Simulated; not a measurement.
**Si on an Au site + Au on a Si site in GdSi2Au2**

Computed with a plane-wave PAW code (scalar-relativistic, PAW set soft_2): PBE, collinear spin, 420 eV cutoff, k-mesh 4×4×2 shifted by half a step.

The relaxed host crystal (no gap at this level of theory):

```
Gd Au Si
1.0
    -2.14863    2.14863    5.12080
     2.14863   -2.14863    5.12080
     2.14863    2.14863   -5.12080
Gd Au Si
1 2 2
Direct
  0.00000 0.00000 0.00000
  0.75000 0.25000 0.50000
  0.25000 0.75000 0.50000
  0.38711 0.38711 0.00000
  0.61289 0.61289 0.00000
```

Supercell of 20 atoms, rows of the matrix [[-1,1,0],[-1,-1,-2],[-1,-1,0]] times the cell vectors; Si on an Au site at (0.750, 0.250, 0.500); Au on a Si site at (1.387, 0.387, 1.000) in fractions of the cell above. Atoms are relaxed at the host's cell, from a start shaken by 0.03 Å near the defect.

Distances from the Si atom (Å), by shell of the perfect crystal:

```csv
shell,perfect crystal,"relaxed, charge 0"
1 Au,2.57,2.44
3 Si,2.57,2.59 (2.53 to 2.70)
```

| charge | moment of the cell (μB) | gap of the cell on the mesh (eV) |
| --- | --- | --- |
| 0 | 27.47 | 0.00 |

At charge 0 the unpaired electrons sit on atoms with moments (μB): 4 Gd of 6.90.

Formation energy of the neutral defect: 0.85 eV; no atoms are exchanged with the outside, so it hangs on no chemical potential.

Relaxed cell at charge 0:

```
GdSi2Au2 Si_Au+Au_Si charge 0
1.0
     4.2973   -4.2973    0.0000
    -4.2973   -4.2973    0.0000
     0.0000    0.0000  -10.2416
Gd Si Au
4 8 8
Direct
  0.9928 0.4944 0.5069
  0.5021 0.5117 0.9972
  0.4982 0.9998 0.4920
  0.0101 0.0038 0.9972
  0.7592 0.2609 0.2575
  0.9983 0.0032 0.6123
  0.5015 0.5000 0.6123
  0.0166 0.5183 0.1061
  0.9812 0.9837 0.3869
  0.5014 0.0030 0.8832
  0.4820 0.4829 0.3869
  0.0002 0.5019 0.8821
  0.2515 0.2532 0.7489
  0.2523 0.7539 0.2591
  0.7515 0.7531 0.7489
  0.2024 0.2539 0.2580
  0.7492 0.2508 0.7487
  0.7522 0.7040 0.2580
  0.2536 0.7553 0.7447
  0.5348 0.0365 0.1123
```

Caveats: Gd without a U keeps its half-filled shell, but its 4f levels lie too near the Fermi level; open f or d shells may hold a state above the lowest; small supercell, so energies and levels can be off by tenths of an eV; one random start near the defect, so other minima are possible.

Wall-clock times, where recorded: PBE single point (20 atoms), 8.7 s; PBE cell relaxation (2 runs, 5 atoms), 13 to 30 s each; PBE relaxation (20 atoms), 8.4 min. They ran on 8 threads of Arm Neoverse V2. Launch command: `dft run input.yaml --threads 8 --pin off --max-ram 14336MiB --backend cpu --events-out ev --progress --plain --runs-dir out`. This isn't a like-for-like benchmark. The machines were shared, so the times are rough. The program was a development build.
